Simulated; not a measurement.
CaMgF4 on the sites of the fluorite structure (relaxed group P4/mmm): a relaxation of cell and atoms (PBEsol). The starting cell comes from a relaxation with PBE.

```yaml
crystal:
  lattice:
    - [3.7083300248, 0.0, 0.0]
    - [0.0, 3.7083300248, 0.0]
    - [0.0, 0.0, 5.3156238883]
  atoms:
    - { symbol: Mg, position: [0.0, 0.0, 0.0] }
    - { symbol: F, position: [0.0, 0.5, 0.766474415] }
    - { symbol: F, position: [0.0, 0.5, 0.233525585] }
    - { symbol: Ca, position: [0.5, 0.5, 0.5] }
    - { symbol: F, position: [0.5, 0.0, 0.233525585] }
    - { symbol: F, position: [0.5, 0.0, 0.766474415] }
kpoints:
  mp_grid: { grid: [6, 6, 4] }
hamiltonian:
  xc: pbesol
scf:
  occupations: { method: fermi_dirac, width: 0.02 }
relax:
  f_tol: 0.005
  cell: {}
```

In the abridged output below, numbers in square brackets stand for lines, or ends of lines, that were taken out.
```
Functional definition: PBEsol
Crystal: 6 atoms, lattice volume = 73.099 Å³
[1]
[2]
Symmetry: 16 space group operations
Space group: P4/mmm (ITA 123)
k-points: 30 of 144
preconditioner: auto → Resta (q_TF=auto, 2.544 Å⁻¹)  ε∞=3.4  [insulator: Δε(μ)=5.833 eV  σ=0.020 eV  ℏωp=26.8 eV]
relax step 1: F+E_penalty+E_count = -6918.14780305 eV  max|allowed force component| = 4.186e-2 eV/Å  Δτ_max = 0.0000 Å  P = -3.871 GPa  Ω = 73.099 Å³
--- Relaxed structure (6 steps of the walk, 6 accepted, 2 SCFs on fresh bases) ---
[3]
```

**Question.** Fill in the blanks. They hold the relaxed structure, the band count, cutoff and plane waves at Γ.

**Answer.**
```
[1]
Basis set: ecut = 420 eV, 1449 PW (Γ)
[2]
Bands: 30, of which v1, the nominal top of the filled ones, is band 24 counted from 1 (23 counted from 0)
[3]
  F+E_penalty+E_count = -6918.18694125 eV   max|allowed force component| = 5.546e-5 eV/Å
  cell:  # Å, volume = 70.0016 Å³
    - [3.654601, 0.000000, 0.000000]
    - [0.000000, 3.654601, 0.000000]
    - [0.000000, 0.000000, 5.241166]
  atoms:
    - { symbol: Mg, position: [0.000000, 0.000000, 0.000000] }
    - { symbol: F, position: [0.000000, 0.500000, 0.766401] }
    - { symbol: F, position: [0.000000, 0.500000, 0.233599] }
    - { symbol: Ca, position: [0.500000, 0.500000, 0.500000] }
    - { symbol: F, position: [0.500000, 0.000000, 0.233599] }
    - { symbol: F, position: [0.500000, 0.000000, 0.766401] }
```
Only the leading digits can be foreseen; the rest is this run's record.

Run as `dft run input.yaml --threads 2 --pin off --max-ram 20275MiB --backend cpu --events-out ev --progress --plain --runs-dir out`. Wall time 8.6 s on 2 threads of AMD EPYC 7R13 Processor (Zen 3) (shared host), load about 7.7 per core; peak host memory 0.59 GiB.

Values at 0 K without nuclear motion; spin polarisation is off, and the phase may be a hypothetical one.
